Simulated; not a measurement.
# TiAs (F-43m): equation of state

How stiff is TiAs in PBE, and what volume does it want? The cell is scaled to several volumes.

Program: an electronic-structure code. These are calculated values, not measurements. Logs are shortened: lines on timing, memory, paths and dates and some standing lists are left out, and cuts for length are marked.

## (1) Starting point

The structure is cubic, space group F-43m (No. 216). The conventional cell has a = 5.763 Å, b = 5.763 Å, c = 5.763 Å, α = 90.00°, β = 90.00°, γ = 90.00°. Ti (site symmetry -43m) has 4 As at 2.50 Å as nearest neighbours. Around As (site symmetry -43m) lie 4 Ti at 2.50 Å.

The cell was built by a generator and needn't be a form met in nature.

## (2) Single point, PBE, 22.49 Å³/atom (volume scaled by 0.94)

input.yaml

```yaml
crystal:
  lattice:
    - [0.0, 2.8227459433, 2.8227459433]
    - [2.8227459433, 0.0, 2.8227459433]
    - [2.8227459433, 2.8227459433, 0.0]
  atoms:
    - { symbol: Ti, position: [0.0, 0.0, 0.0] }
    - { symbol: As, position: [0.75, 0.75, 0.75] }
hamiltonian:
  xc: pbe
  pseudopotentials: { kind: paw }
kpoints:
  mp_grid: { grid: [8, 8, 8] }
scf:
  occupations: { method: fermi_dirac, width: 0.05 }
output:
  forces: true
  stress: true
  eigenvalues: true
```

Potentials or basis: built-in PAW.

Started as:

```
$ dft run input.yaml --threads 2 --pin off --max-ram 5632MiB --backend cpu --events-out ev --progress --plain --runs-dir out
```

Log:

```text
Warning: RAYON_NUM_THREADS=2 ignored (pool sized by the plan → 2); use --threads N
Engine: dft, aarch64-unknown-linux-gnu
Pseudopotentials: kind: paw
Pseudopotential: Ti, paw, valence charge 12, recommended cutoff 420 eV (normal), Ti.paw
Pseudopotential: As, paw, valence charge 15, recommended cutoff 420 eV (normal), As.paw
Functional definition: PBE
  parameter kappa = 0.804
  parameter beta = 0.06672455060314922
  exchange = pbe_x(kappa = kappa, mu = beta*pi^2/3)
  correlation = pbe_c(beta = beta)
Crystal: 2 atoms, lattice volume = 44.983 Å³
Basis set: ecut = 420 eV, 893 PW (Γ), exchange–correlation on 54×54×54 points (8 copies of the dense FFT grid, shifted against one another)
Bands: 18, of which v1, the nominal top of the filled ones, is band 14 counted from 1 (13 counted from 0)
Symmetry: 24 space group operations
Space group: F-43m (ITA 216), of the structure as read, at distance tolerance 3.6e-5 Å
k-points: 29 of 512 (time reversal used)
Non-local potential: Ti, projectors of the file, l = 0: 3, l = 1: 2, l = 2: 3, l = 3: 1
Non-local potential: As, projectors of the file, l = 0: 2, l = 1: 2, l = 2: 3, l = 3: 1
PAW form: soft (Blöchl's): semilocal exchange-correlation on the pseudo side does not see the compensation charge
PAW one-centre angular grid: Ti, 590 points (default); XC on 64 Gauss nodes
PAW one-centre angular grid: As, 590 points (default); XC on 64 Gauss nodes
Initial density: superposition of atomic densities (neutral atoms: chi_scale 0, normalization atom), corrected by the library's trained network
Initial wavefunctions: pseudopotential atomic-orbital guess
Functional: x = pbe(κ = 0.804, μ = 0.2195149727645171), c = pbe(β = 0.06672455060314922)
SCF iter   1: F=—  HF=-7356.341402 eV  |F-HF|=—  |Δ(HF+E_count)|=         —  Δρ=3.10e-3  dr2=3.39e-3  ethr=1.77e-3  ⟨swp⟩=5.6  Hψ=2339  notcnv=0
preconditioner: auto → Kerker (q_TF=auto, 2.506 Å⁻¹)  [metal: Δε(μ)=0.072 eV  Ē_g=5.984 eV  σ=0.050 eV  W_gap=0.32  n_scr=14 (ndim 8)  ℏωp=16.6 eV  f_vac=0.007  D(μ)=2.19/eV (n_scr^D=14)]
SCF iter   2: F=—  HF=-7356.341519 eV  |F-HF|=—  |Δ(HF+E_count)|=   1.17e-4  Δρ=1.94e-3  dr2=1.48e-3  ethr=1.25e-5  ⟨swp⟩=1.4  Hψ=799  notcnv=0
SCF iter   3: F=—  HF=-7356.341785 eV  |F-HF|=—  |Δ(HF+E_count)|=   2.67e-4  Δρ=3.46e-4  dr2=7.85e-5  ethr=5.47e-6  ⟨swp⟩=2.8  Hψ=892  notcnv=0
SCF iter   4: F=—  HF=-7356.341735 eV  |F-HF|=—  |Δ(HF+E_count)|=   5.04e-5  Δρ=2.27e-4  dr2=2.85e-5  ethr=2.91e-7  ⟨swp⟩=2.0  Hψ=851  notcnv=0
SCF iter   5: F=—  HF=-7356.341756 eV  |F-HF|=—  |Δ(HF+E_count)|=   2.07e-5  Δρ=7.27e-5  dr2=2.84e-6  ethr=1.05e-7  ⟨swp⟩=2.0  Hψ=884  notcnv=0
SCF iter   6: F=—  HF=-7356.341754 eV  |F-HF|=—  |Δ(HF+E_count)|=   1.98e-6  Δρ=2.12e-5  dr2=2.05e-7  ethr=1.05e-8  ⟨swp⟩=2.0  Hψ=884  notcnv=0
SCF iter   7: F=-7356.341754 eV  HF=-7356.341754 eV  |F-HF|=4.42e-9  |Δ(HF+E_count)|=   1.65e-7  Δρ=5.13e-6  dr2=9.84e-9  ethr=3.70e-10  ⟨swp⟩=4.4  Hψ=1712  notcnv=0
SCF 1 converged in 7 iterations: F = -7356.341754 eV  dr2 = 9.84e-9
SCF converged after 7 iterations
Free energy (F): -7356.341754 eV
Harris-Foulkes:  -7356.341754 eV  (|F-HF|=4.42e-9)
Internal energy: -7356.323968 eV  (E = F + TS)
E sigma→0 (E₀):  -7356.332861 eV
Entropy (-TS):   -0.017785 eV (-8.893 meV/atom)
Fermi energy:    9.583760 eV
--- Per-component energies (eV) ---
  E_band       = -447.866981
  E_kinetic    = 376.948471
  E_local      = -2948.694114  (includes V_loc(G=0)·N_el)
  E_nonlocal   = -661.967697
  E_hartree    = 1463.116782
  E_xc         = -177.116823
  E_vxc        = -201.741355  (∫ρ·V_xc dr)
  E_paw        = -2882.820448  (= ΣΔE_a)
  E_vpaw       = 61.348166  (= ΣTr[D̂ρ^β])
  E_aug_tail   = 0.000139  (compensation charges beyond the density's cutoff)
  E_ewald      = -2525.790279
  E_smearing   = -0.017785  (= −TS)
  E_closure    = 0.000000  (closes the sum)
  Σ components = -7356.341754   (vs F -7356.341754, Δ=0.00e0)
--- Forces (eV/Å), atoms counted from 1 ---
  atom   1  Ti    -0.00000000     0.00000000     0.00000000
  atom   2  As     0.00000000    -0.00000000    -0.00000000
  max |Σ_I F_I| component: 2.72e-16 eV/Å
--- Stress (GPa, compression-positive) ---
        5.238475      -0.000000      -0.000000
        0.000000       5.238475       0.000000
       -0.000000       0.000000       5.238475
  P = ⅓ Tr σ = 5.2385 GPa (52.385 kbar)
--- Band table (eV; the first three rows and the last of 29) ---
  k-point 0: bands = ["-47.9061", "-25.4568", "-25.4568", "-25.4568", "-25.3973", "-25.3973", "-24.1317", "-24.1317", "-24.1317", "-2.1278", "6.9530", "6.9530", "6.9530", "10.0164", "10.0164", "12.7248", "14.4862", "14.4862"]
  k-point 1: bands = ["-47.9058", "-25.4553", "-25.4553", "-25.4509", "-25.3973", "-25.3973", "-24.1433", "-24.1340", "-24.1340", "-1.9972", "6.6514", "7.0088", "7.0088", "9.9737", "9.9737", "12.8463", "14.0767", "14.2381"]
  k-point 2: bands = ["-47.9050", "-25.4516", "-25.4516", "-25.4362", "-25.3974", "-25.3974", "-24.1719", "-24.1395", "-24.1395", "-1.6585", "6.0329", "7.1283", "7.1283", "9.9542", "9.9542", "11.8858", "13.6392", "13.6392"]
  k-point 28: bands = ["-47.9032", "-25.4371", "-25.4360", "-25.4112", "-25.3989", "-25.3979", "-24.2081", "-24.1695", "-24.1678", "-0.7616", "5.9977", "6.4869", "7.5724", "8.9299", "9.9430", "10.5531", "11.0550", "11.9048"]
```

Run time: 1 s. Hardware: 2 threads of Arm Neoverse V2, shared host; peak memory 0.32 GiB.

Results:

```yaml
Free_energy: -7356.3418 eV
Pressure: 5.2 GPa
Band_gap_on_the_k_mesh: none (metal or under the smearing width)
```

## (3) Single point, PBE, 22.97 Å³/atom (volume scaled by 0.96)

Changes to input.yaml since step 2:

```diff
@@ -2,5 +2,5 @@
   lattice:
-    - [0.0, 2.8227459433, 2.8227459433]
-    - [2.8227459433, 0.0, 2.8227459433]
-    - [2.8227459433, 2.8227459433, 0.0]
+    - [0.0, 2.8426250908, 2.8426250908]
+    - [2.8426250908, 0.0, 2.8426250908]
+    - [2.8426250908, 2.8426250908, 0.0]
   atoms:
@@ -19 +19,5 @@
   eigenvalues: true
+  write_density: true
+  write_potential: true
+  elf: true
+  volumetric_format: npy
```

Potentials or basis: built-in PAW.

Started as:

```
$ dft run input.yaml --threads 2 --pin off --max-ram 5632MiB --backend cpu --events-out ev --progress --plain --runs-dir out
```

Wall time 1.4 s (2 threads of Arm Neoverse V2, shared host); peak memory 0.33 GiB.

The run converged. Its results:

```
Free energy            : -7356.3672 eV
Pressure               : 3.3 GPa
Band gap on the k mesh : none (metal or under the smearing width)
```

## (4) Single point, PBE, 23.45 Å³/atom (volume scaled by 0.98)

Changes to input.yaml since step 3:

```diff
@@ -2,5 +2,5 @@
   lattice:
-    - [0.0, 2.8426250908, 2.8426250908]
-    - [2.8426250908, 0.0, 2.8426250908]
-    - [2.8426250908, 2.8426250908, 0.0]
+    - [0.0, 2.8622300213, 2.8622300213]
+    - [2.8622300213, 0.0, 2.8622300213]
+    - [2.8622300213, 2.8622300213, 0.0]
   atoms:
```

Started as:

```
$ dft run input.yaml --threads 2 --pin off --max-ram 5632MiB --backend cpu --events-out ev --progress --plain --runs-dir out
```

Run time: 1.4 s. Hardware: 2 threads of Arm Neoverse V2, shared host; peak memory 0.34 GiB.

It converged, with:

```yaml
Free_energy: -7356.3819 eV
Pressure: 1.6 GPa
Band_gap_on_the_k_mesh: none (metal or under the smearing width)
```

## (5) Single point, PBE, 23.93 Å³/atom

input.yaml

```yaml
crystal:
  lattice:
    - [0.0, 2.88157, 2.88157]
    - [2.88157, 0.0, 2.88157]
    - [2.88157, 2.88157, 0.0]
  atoms:
    - { symbol: Ti, position: [0.0, 0.0, 0.0] }
    - { symbol: As, position: [0.75, 0.75, 0.75] }
hamiltonian:
  xc: pbe
  pseudopotentials: { kind: paw }
kpoints:
  mp_grid: { grid: [8, 8, 8] }
scf:
  occupations: { method: fermi_dirac, width: 0.05 }
output:
  forces: true
  stress: true
  eigenvalues: true
```

Potentials or basis: built-in PAW.

Started as:

```
$ dft run input.yaml --threads 2 --pin off --max-ram 5632MiB --backend cpu --events-out ev --progress --plain --runs-dir out
```

Log:

```text
Warning: RAYON_NUM_THREADS=2 ignored (pool sized by the plan → 2); use --threads N
Engine: dft, aarch64-unknown-linux-gnu
Pseudopotentials: kind: paw
Pseudopotential: Ti, paw, valence charge 12, recommended cutoff 420 eV (normal), Ti.paw
Pseudopotential: As, paw, valence charge 15, recommended cutoff 420 eV (normal), As.paw
Functional definition: PBE
  parameter kappa = 0.804
  parameter beta = 0.06672455060314922
  exchange = pbe_x(kappa = kappa, mu = beta*pi^2/3)
  correlation = pbe_c(beta = beta)
Crystal: 2 atoms, lattice volume = 47.854 Å³
Basis set: ecut = 420 eV, 941 PW (Γ), exchange–correlation on 60×60×60 points (8 copies of the dense FFT grid, shifted against one another)
Bands: 18, of which v1, the nominal top of the filled ones, is band 14 counted from 1 (13 counted from 0)
Symmetry: 24 space group operations
Space group: F-43m (ITA 216), of the structure as read, at distance tolerance 3.6e-5 Å
k-points: 29 of 512 (time reversal used)
Non-local potential: Ti, projectors of the file, l = 0: 3, l = 1: 2, l = 2: 3, l = 3: 1
Non-local potential: As, projectors of the file, l = 0: 2, l = 1: 2, l = 2: 3, l = 3: 1
PAW form: soft (Blöchl's): semilocal exchange-correlation on the pseudo side does not see the compensation charge
PAW one-centre angular grid: Ti, 590 points (default); XC on 64 Gauss nodes
PAW one-centre angular grid: As, 590 points (default); XC on 64 Gauss nodes
Initial density: superposition of atomic densities (neutral atoms: chi_scale 0, normalization atom), corrected by the library's trained network
Initial wavefunctions: pseudopotential atomic-orbital guess
Functional: x = pbe(κ = 0.804, μ = 0.2195149727645171), c = pbe(β = 0.06672455060314922)
SCF iter   1: F=—  HF=-7356.386632 eV  |F-HF|=—  |Δ(HF+E_count)|=         —  Δρ=3.99e-3  dr2=7.52e-3  ethr=1.77e-3  ⟨swp⟩=5.4  Hψ=2229  notcnv=0
preconditioner: auto → Kerker (q_TF=auto, 2.480 Å⁻¹)  [metal: Δε(μ)=0.065 eV  Ē_g=5.745 eV  σ=0.050 eV  W_gap=0.30  n_scr=14 (ndim 8)  ℏωp=16.1 eV  f_vac=0.010  D(μ)=2.33/eV (n_scr^D=14)]
SCF iter   2: F=—  HF=-7356.386669 eV  |F-HF|=—  |Δ(HF+E_count)|=   3.65e-5  Δρ=2.39e-3  dr2=2.83e-3  ethr=2.79e-5  ⟨swp⟩=1.1  Hψ=761  notcnv=0
SCF iter   3: F=—  HF=-7356.386751 eV  |F-HF|=—  |Δ(HF+E_count)|=   8.25e-5  Δρ=4.20e-4  dr2=1.35e-4  ethr=1.05e-5  ⟨swp⟩=2.8  Hψ=858  notcnv=0
SCF iter   4: F=—  HF=-7356.386713 eV  |F-HF|=—  |Δ(HF+E_count)|=   3.83e-5  Δρ=2.48e-4  dr2=5.02e-5  ethr=4.99e-7  ⟨swp⟩=2.0  Hψ=794  notcnv=0
SCF iter   5: F=—  HF=-7356.386732 eV  |F-HF|=—  |Δ(HF+E_count)|=   1.92e-5  Δρ=9.05e-5  dr2=5.00e-6  ethr=1.86e-7  ⟨swp⟩=2.0  Hψ=622  notcnv=0
SCF iter   6: F=—  HF=-7356.386734 eV  |F-HF|=—  |Δ(HF+E_count)|=   2.15e-6  Δρ=2.12e-5  dr2=1.77e-7  ethr=1.85e-8  ⟨swp⟩=2.0  Hψ=885  notcnv=0
SCF iter   7: F=-7356.386734 eV  HF=-7356.386735 eV  |F-HF|=1.34e-9  |Δ(HF+E_count)|=   2.75e-7  Δρ=3.72e-6  dr2=6.73e-9  ethr=3.70e-10  ⟨swp⟩=4.7  Hψ=1991  notcnv=0
SCF 1 converged in 7 iterations: F = -7356.386734 eV  dr2 = 6.73e-9
SCF converged after 7 iterations
Free energy (F): -7356.386734 eV
Harris-Foulkes:  -7356.386735 eV  (|F-HF|=1.34e-9)
Internal energy: -7356.367713 eV  (E = F + TS)
E sigma→0 (E₀):  -7356.377224 eV
Entropy (-TS):   -0.019022 eV (-9.511 meV/atom)
Fermi energy:    8.813112 eV
--- Per-component energies (eV) ---
  E_band       = -468.442872
  E_kinetic    = 374.601381
  E_local      = -3029.773111  (includes V_loc(G=0)·N_el)
  E_nonlocal   = -661.862237
  E_hartree    = 1493.886034
  E_xc         = -176.163724
  E_vxc        = -200.468494  (∫ρ·V_xc dr)
  E_paw        = -2882.827119  (= ΣΔE_a)
  E_vpaw       = 61.285436  (= ΣTr[D̂ρ^β])
  E_aug_tail   = 0.000134  (compensation charges beyond the density's cutoff)
  E_ewald      = -2474.229071
  E_smearing   = -0.019022  (= −TS)
  E_closure    = 0.000000  (closes the sum)
  Σ components = -7356.386734   (vs F -7356.386734, Δ=0.00e0)
--- Forces (eV/Å), atoms counted from 1 ---
  atom   1  Ti    -0.00000000     0.00000000    -0.00000000
  atom   2  As     0.00000000    -0.00000000    -0.00000000
  max |Σ_I F_I| component: 2.71e-16 eV/Å
--- Stress (GPa, compression-positive) ---
        0.045215       0.000000      -0.000000
        0.000000       0.045215       0.000000
       -0.000000       0.000000       0.045215
  P = ⅓ Tr σ = 0.0452 GPa (0.452 kbar)
--- Band table (eV; the first three rows and the last of 29) ---
  k-point 0: bands = ["-48.7961", "-26.2015", "-26.2015", "-26.2015", "-26.1538", "-26.1538", "-25.0183", "-25.0183", "-25.0183", "-2.6701", "6.2962", "6.2962", "6.2962", "9.2081", "9.2081", "11.6525", "13.3253", "13.3253"]
  k-point 1: bands = ["-48.7959", "-26.2003", "-26.2003", "-26.1968", "-26.1539", "-26.1539", "-25.0272", "-25.0200", "-25.0200", "-2.5525", "6.0036", "6.3465", "6.3465", "9.1710", "9.1710", "11.7647", "12.9762", "13.0910"]
  k-point 2: bands = ["-48.7954", "-26.1974", "-26.1974", "-26.1853", "-26.1539", "-26.1539", "-25.0489", "-25.0243", "-25.0243", "-2.2483", "5.4066", "6.4552", "6.4552", "9.1544", "9.1544", "10.9001", "12.5353", "12.5353"]
  k-point 28: bands = ["-48.7941", "-26.1861", "-26.1853", "-26.1659", "-26.1551", "-26.1543", "-25.0767", "-25.0470", "-25.0457", "-1.4498", "5.4138", "5.7828", "6.8362", "8.2297", "9.1201", "9.6818", "10.1395", "10.9311"]
```

It took 1 s on 2 threads of Arm Neoverse V2, shared host; peak memory 0.33 GiB.

Results:

```
Free energy            : -7356.3867 eV
Pressure               : 0.0 GPa
Band gap on the k mesh : none (metal or under the smearing width)
```

## (6) Single point, PBE, 24.41 Å³/atom (volume scaled by 1.02)

Changes to input.yaml since step 5:

```diff
@@ -2,5 +2,5 @@
   lattice:
-    - [0.0, 2.88157, 2.88157]
-    - [2.88157, 0.0, 2.88157]
-    - [2.88157, 2.88157, 0.0]
+    - [0.0, 2.9006538012, 2.9006538012]
+    - [2.9006538012, 0.0, 2.9006538012]
+    - [2.9006538012, 2.9006538012, 0.0]
   atoms:
```

Potentials or basis: built-in PAW.

Started as:

```
$ dft run input.yaml --threads 2 --pin off --max-ram 5632MiB --backend cpu --events-out ev --progress --plain --runs-dir out
```

Run time: 1.1 s. Hardware: 2 threads of Arm Neoverse V2, shared host; peak memory 0.33 GiB.

It converged, with:

| Quantity | Value |
| --- | --- |
| Free energy | -7356.3827 eV |
| Pressure | -1.4 GPa |
| Band gap on the k mesh | none (metal or under the smearing width) |

## (7) Single point, PBE, 24.88 Å³/atom (volume scaled by 1.04)

Changes to input.yaml since step 6:

```diff
@@ -2,5 +2,5 @@
   lattice:
-    - [0.0, 2.9006538012, 2.9006538012]
-    - [2.9006538012, 0.0, 2.9006538012]
-    - [2.9006538012, 2.9006538012, 0.0]
+    - [0.0, 2.9194897433, 2.9194897433]
+    - [2.9194897433, 0.0, 2.9194897433]
+    - [2.9194897433, 2.9194897433, 0.0]
   atoms:
@@ -19 +19,5 @@
   eigenvalues: true
+  write_density: true
+  write_potential: true
+  elf: true
+  volumetric_format: npy
```

Started as:

```
$ dft run input.yaml --threads 2 --pin off --max-ram 5632MiB --backend cpu --events-out ev --progress --plain --runs-dir out
```

It took 1.4 s on 2 threads of Arm Neoverse V2, shared host; peak memory 0.34 GiB.

Results (log left out):

| Quantity | Value |
| --- | --- |
| Free energy | -7356.3707 eV |
| Pressure | -2.6 GPa |
| Band gap on the k mesh | none (metal or under the smearing width) |

## (8) Single point, PBE, 25.36 Å³/atom (volume scaled by 1.06)

Changes to input.yaml since step 7:

```diff
@@ -2,5 +2,5 @@
   lattice:
-    - [0.0, 2.9194897433, 2.9194897433]
-    - [2.9194897433, 0.0, 2.9194897433]
-    - [2.9194897433, 2.9194897433, 0.0]
+    - [0.0, 2.9380857207, 2.9380857207]
+    - [2.9380857207, 0.0, 2.9380857207]
+    - [2.9380857207, 2.9380857207, 0.0]
   atoms:
```

Started as:

```
$ dft run input.yaml --threads 2 --pin off --max-ram 5632MiB --backend cpu --events-out ev --progress --plain --runs-dir out
```

It took 1.4 s on 2 threads of Arm Neoverse V2, shared host; peak memory 0.34 GiB.

It converged, with:

```yaml
Free_energy: -7356.3515 eV
Pressure: -3.8 GPa
Band_gap_on_the_k_mesh: none (metal or under the smearing width)
```

## (9) Equation of state, PBE

Potentials or basis: built-in PAW.

No new run: the results of the series are fitted here.

What came out:

```
Equilibrium volume                      : 23.94 Å³/atom
Bulk modulus                            : 74 GPa
Pressure derivative of the bulk modulus : 4.1
```

Energy against volume, from the lowest point:
```
volume (Å³/atom)  energy (meV/atom)
          22.491              22.49
          22.970               9.74
          23.448               2.42
          23.927               0.00
          24.405               2.00
          24.884               8.01
          25.363              17.62
```
